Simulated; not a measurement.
An ordered 8-atom cell of ZnGeAs₂ on the zincblende lattice (R3m): a relaxation of cell and atoms (PBEsol). It starts from a guessed cell.

```yaml
crystal:
  lattice:
    - [1.9338721519, 1.1165216075, 12.632]
    - [-1.9338721519, 1.1165216075, 12.632]
    - [0.0, -2.233043215, 12.632]
  atoms:
    - { symbol: Zn, position: [1.0, 0.0, 0.0] }
    - { symbol: Zn, position: [0.25, 0.25, 0.25] }
    - { symbol: Ge, position: [0.5, 0.5, 0.5] }
    - { symbol: Ge, position: [0.75, 0.75, 0.75] }
    - { symbol: As, position: [0.3125, 0.3125, 0.3125] }
    - { symbol: As, position: [0.5625, 0.5625, 0.5625] }
    - { symbol: As, position: [0.8125, 0.8125, 0.8125] }
    - { symbol: As, position: [0.0625, 0.0625, 0.0625] }
kpoints:
  mp_grid: { grid: [6, 6, 6] }
hamiltonian:
  xc: pbesol
scf:
  occupations: { method: fermi_dirac, width: 0.03 }
relax:
  f_tol: 0.01
  cell: {}
  max_steps: 120
```

The trajectory has 8 recorded frames, each with positions in Å and forces in eV/Å. The last, and any step after a large change of cell, is solved on a basis re-selected at its cell; pressure is positive in compression.

Step 1: energy 0.0 meV/atom from step 1, largest force component 1.200 eV/Å, pressure +8.76 GPa
```xyz
8
Lattice="1.9339 1.1165 12.6320 -1.9339 1.1165 12.6320 0.0000 -2.2330 12.6320" Properties=species:S:1:pos:R:3:forces:R:3 pbc="T T T"
Zn    1.9339    1.1165   12.6320    0.0000    0.0000   -0.6532
Zn    0.0000    0.0000    9.4740    0.0000    0.0000   -0.1505
Ge    0.0000    0.0000   18.9480    0.0000    0.0000    1.2005
Ge    0.0000    0.0000   28.4220    0.0000    0.0000    0.3469
As    0.0000    0.0000   11.8425    0.0000    0.0000    0.0362
As    0.0000    0.0000   21.3165    0.0000    0.0000    0.0845
As    0.0000    0.0000   30.7905    0.0000    0.0000   -0.3205
As    0.0000    0.0000    2.3685    0.0000    0.0000   -0.5438
```

Step 2: energy -80.6 meV/atom from step 1, largest force component 0.475 eV/Å, pressure +2.13 GPa
```xyz
8
Lattice="1.9935 1.1509 12.8549 -1.9935 1.1509 12.8549 0.0000 -2.3019 12.8549" Properties=species:S:1:pos:R:3:forces:R:3 pbc="T T T"
Zn    1.9935    1.1509   12.7183    0.0000    0.0000   -0.4754
Zn    0.0000    0.0000    9.6309    0.0000    0.0000   -0.2898
Ge    0.0000    0.0000   19.4244    0.0000    0.0000    0.4340
Ge    0.0000    0.0000   28.9189    0.0000    0.0000    0.1303
As    0.0000    0.0000   12.0134    0.0000    0.0000    0.4168
As    0.0000    0.0000   21.7995    0.0000    0.0000    0.0704
As    0.0000    0.0000   31.3790    0.0000    0.0000   -0.2232
As    0.0000    0.0000    2.3052    0.0000    0.0000   -0.0629
```

Step 3: energy -91.8 meV/atom from step 1, largest force component 0.229 eV/Å, pressure +0.23 GPa
```xyz
8
Lattice="2.0131 1.1622 12.9763 -2.0131 1.1622 12.9763 0.0000 -2.3245 12.9763" Properties=species:S:1:pos:R:3:forces:R:3 pbc="T T T"
Zn    2.0131    1.1622   12.7528    0.0000    0.0000   -0.2294
Zn    0.0000    0.0000    9.7253    0.0000    0.0000   -0.1371
Ge    0.0000    0.0000   19.6888    0.0000    0.0000    0.0218
Ge    0.0000    0.0000   29.1813    0.0000    0.0000   -0.0189
As    0.0000    0.0000   12.1418    0.0000    0.0000    0.1436
As    0.0000    0.0000   22.0658    0.0000    0.0000    0.0446
As    0.0000    0.0000   31.6733    0.0000    0.0000    0.0429
As    0.0000    0.0000    2.2656    0.0000    0.0000    0.1321
```

Step 4: energy -92.8 meV/atom from step 1, largest force component 0.080 eV/Å, pressure -0.14 GPa
```xyz
8
Lattice="2.0261 1.1697 12.8715 -2.0261 1.1697 12.8715 0.0000 -2.3395 12.8715" Properties=species:S:1:pos:R:3:forces:R:3 pbc="T T T"
Zn    2.0261    1.1697   12.5817    0.0000    0.0000    0.0160
Zn    0.0000    0.0000    9.6093    0.0000    0.0000    0.0591
Ge    0.0000    0.0000   19.5420    0.0000    0.0000   -0.0065
Ge    0.0000    0.0000   28.9483    0.0000    0.0000    0.0796
As    0.0000    0.0000   12.0585    0.0000    0.0000   -0.0171
As    0.0000    0.0000   21.9182    0.0000    0.0000   -0.0086
As    0.0000    0.0000   31.4509    0.0000    0.0000   -0.0793
As    0.0000    0.0000    2.2593    0.0000    0.0000   -0.0433
```

Step 5: energy -93.1 meV/atom from step 1, largest force component 0.024 eV/Å, pressure +0.05 GPa
```xyz
8
Lattice="2.0200 1.1663 12.9166 -2.0200 1.1663 12.9166 0.0000 -2.3325 12.9166" Properties=species:S:1:pos:R:3:forces:R:3 pbc="T T T"
Zn    2.0200    1.1663   12.6333    0.0000    0.0000    0.0036
Zn    0.0000    0.0000    9.6610    0.0000    0.0000   -0.0042
Ge    0.0000    0.0000   19.6093    0.0000    0.0000   -0.0052
Ge    0.0000    0.0000   29.0541    0.0000    0.0000   -0.0100
As    0.0000    0.0000   12.0991    0.0000    0.0000    0.0025
As    0.0000    0.0000   21.9875    0.0000    0.0000   -0.0101
As    0.0000    0.0000   31.5464    0.0000    0.0000    0.0243
As    0.0000    0.0000    2.2625    0.0000    0.0000   -0.0007
```

Step 6: energy -93.1 meV/atom from step 1, largest force component 0.013 eV/Å, pressure -0.01 GPa
```xyz
8
Lattice="2.0199 1.1662 12.9330 -2.0199 1.1662 12.9330 0.0000 -2.3324 12.9330" Properties=species:S:1:pos:R:3:forces:R:3 pbc="T T T"
Zn    2.0199    1.1662   12.6514    0.0000    0.0000   -0.0043
Zn    0.0000    0.0000    9.6729    0.0000    0.0000   -0.0020
Ge    0.0000    0.0000   19.6346    0.0000    0.0000    0.0053
Ge    0.0000    0.0000   29.0923    0.0000    0.0000    0.0005
As    0.0000    0.0000   12.1123    0.0000    0.0000    0.0023
As    0.0000    0.0000   22.0125    0.0000    0.0000    0.0005
As    0.0000    0.0000   31.5898    0.0000    0.0000   -0.0131
As    0.0000    0.0000    2.2645    0.0000    0.0000    0.0108
```

Step 7: energy -93.1 meV/atom from step 1, largest force component 0.002 eV/Å, pressure 0.00 GPa
```xyz
8
Lattice="2.0199 1.1662 12.9306 -2.0199 1.1662 12.9306 0.0000 -2.3324 12.9306" Properties=species:S:1:pos:R:3:forces:R:3 pbc="T T T"
Zn    2.0199    1.1662   12.6490    0.0000    0.0000   -0.0009
Zn    0.0000    0.0000    9.6709    0.0000    0.0000    0.0001
Ge    0.0000    0.0000   19.6305    0.0000    0.0000    0.0017
Ge    0.0000    0.0000   29.0867    0.0000    0.0000    0.0005
As    0.0000    0.0000   12.1106    0.0000    0.0000   -0.0006
As    0.0000    0.0000   22.0084    0.0000    0.0000   -0.0003
As    0.0000    0.0000   31.5825    0.0000    0.0000   -0.0001
As    0.0000    0.0000    2.2655    0.0000    0.0000   -0.0004
```

Step 8: energy -93.9 meV/atom from step 1, largest force component 0.002 eV/Å, pressure +0.03 GPa
```xyz
8
Lattice="2.0199 1.1662 12.9306 -2.0199 1.1662 12.9306 0.0000 -2.3324 12.9306" Properties=species:S:1:pos:R:3:forces:R:3 pbc="T T T"
Zn    2.0199    1.1662   12.6490    0.0000    0.0000   -0.0015
Zn    0.0000    0.0000    9.6709    0.0000    0.0000    0.0005
Ge    0.0000    0.0000   19.6305    0.0000    0.0000    0.0021
Ge    0.0000    0.0000   29.0867    0.0000    0.0000    0.0004
As    0.0000    0.0000   12.1106    0.0000    0.0000   -0.0009
As    0.0000    0.0000   22.0084    0.0000    0.0000   -0.0001
As    0.0000    0.0000   31.5825    0.0000    0.0000    0.0003
As    0.0000    0.0000    2.2655    0.0000    0.0000   -0.0007
```

In 7 steps the volume changed by +11.7 %; between the first SCF and the last, each on a basis chosen for its cell, the energy fell by 93.9 meV an atom. Final cell: space group R3m (No. 160), trigonal; conventional cell a = 4.040 Å, c = 38.792 Å, 22.84 Å³ an atom. Around Zn lie 4 As at 2.39–2.55 Å; around Zn lie 4 As at 2.41–2.44 Å; around Ge lie 4 As at 2.38–2.53 Å; around Ge lie 4 As at 2.50–2.52 Å; around As lie 4 Zn at 2.39–2.44 Å; around As lie 1 Ge at 2.38 Å and 3 Zn at 2.41 Å; around As lie 4 Ge at 2.50–2.53 Å; around As lie 3 Ge at 2.52 Å and 1 Zn at 2.55 Å.

Command: `dft run input.yaml --threads 4 --pin off --max-ram 4608MiB --backend cpu --events-out ev --progress --plain --runs-dir out`.

Task: What wall time did it need on 4 threads of AMD EPYC 9R45 96-Core Processor (Zen 5), with other jobs on the host, and how much host memory at the peak?

Result: About 20 s, with a peak of 0.82 GiB.

All values are calculated for a non-magnetic cell, which may be hypothetical.
